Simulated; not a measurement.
Computed with DFT PBE, scalar-relativistic, plane waves, PAW. Settings: cutoff 420 eV, Γ-centred meshes spaced at most about 0.3 Å⁻¹, and about 0.25 Å⁻¹ or finer for metals (2π included), Gaussian smearing. No spin polarisation.

All energies are static (0 K, no zero-point motion).

Two forms of ZrTiGe4 were relaxed alike.

A. Space group F222 (No. 22), orthorhombic, a = 5.182 Å, b = 8.857 Å, c = 9.053 Å. Around Zr lie 4 Ge at 2.72 Å, 6 Ge at 2.96–2.98 Å and 4 Ti at 3.42 Å; Ti is surrounded by 4 Ge at 2.71 Å, 6 Ge at 2.97–2.98 Å and 4 Zr at 3.42 Å; Ge on its first site has 2 Ge at 2.70 Å, 2 Zr at 2.72 Å, 3 Ge at 2.90–3.01 Å, 3 Ti at 2.97–2.98 Å and 4 Ge at 3.41–3.43 Å; around Ge on its second site lie 2 Ge at 2.70 Å, 2 Ti at 2.71 Å, 3 Ge at 2.93–2.99 Å, 3 Zr at 2.96–2.98 Å and 4 Ge at 3.41–3.43 Å.

B. Space group Amm2 (No. 38), orthorhombic, a = 3.766 Å, b = 3.772 Å, c = 14.748 Å. Zr has 8 Ge at 2.77–2.90 Å, 2 Ge at 3.17 Å and 2 Ti at 3.62 Å; around Ti lie 8 Ge at 2.72–2.81 Å, 2 Ge at 3.01 Å and 2 Zr at 3.62 Å; Ge on its first site has 4 Ge at 2.67 Å, 2 Ti at 2.80 Å and 2 Zr at 2.90 Å; Ge on its second site has 4 Ge at 2.67 Å, 2 Ti at 2.81 Å and 2 Zr at 2.90 Å; Ge on its third site has 2 Ge at 2.60 Å, 4 Zr at 2.77 Å and 2 Ti at 3.01 Å; 1 more site not described.

Question: Which form is favoured at zero pressure, and by what margin per atom?

Answer: B is lower, by 36 meV/atom. A has space group F222 (No. 22), 17.3 Å³/atom and no gap on its mesh; B has space group Amm2 (No. 38), 17.5 Å³/atom and no gap. Counting Ge atoms around Ti and Zr (those within 1.25 times the shortest such distance or 1.15 times the sum of covalent radii, 1.27 where that leaves under three; a plus sign parts nearer from farther groups), A has Zr 10, Ti 4+6 and B has Zr 8+2, Ti 10. B holds Ge–Ge nets (shortest 2.60 Å); in A the shortest Ge–Ge distance is 2.70 Å, near bonding range too. Both come from invented guesses. Shaken at random and relaxed again, A came back. Shaken at random and relaxed again, B came back. Checks on A: no imaginary mode at Γ (other wave vectors untested). Checks on B: no imaginary mode at Γ (other wave vectors untested).
